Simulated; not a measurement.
All numbers below come from DFT PBE, scalar-relativistic, plane waves, PAW. Settings: cutoff 420 eV, Γ-centred meshes spaced at most about 0.3 Å⁻¹, and about 0.25 Å⁻¹ or finer for metals (2π included), Gaussian smearing. No spin polarisation.

Temperature and zero-point effects are left out.

Two relaxed structures of IrRu2:

A. Space group P-3m1 (No. 164), trigonal, a = 2.706 Å, c = 6.642 Å. Ru is surrounded by 9 Ru at 2.66–2.71 Å and 3 Ir at 2.74 Å; Ir has 6 Ir at 2.71 Å and 6 Ru at 2.74 Å.

B. Space group P6_3/mmc (No. 194), hexagonal, a = 2.732 Å, c = 12.997 Å. Ru has 9 Ru at 2.63–2.73 Å and 3 Ir at 2.71 Å; Ir has 6 Ru at 2.71 Å and 6 Ir at 2.73 Å.

Task: Which is lower in energy, and by how much?

Result: B is lower, by 59 meV/atom. A has Ru and Ir ordered on fcc sites, space group P-3m1 (No. 164), 14.0 Å³/atom and no gap on its mesh; B has Ru and Ir ordered on hcp sites, space group P6_3/mmc (No. 194), 14.0 Å³/atom and no gap. Both come from invented guesses. Checks on B: no imaginary mode at Γ (other wave vectors untested).

Spin–orbit coupling, which can matter for Ir, is left out. Cells relaxed within their symmetry can be saddle points.
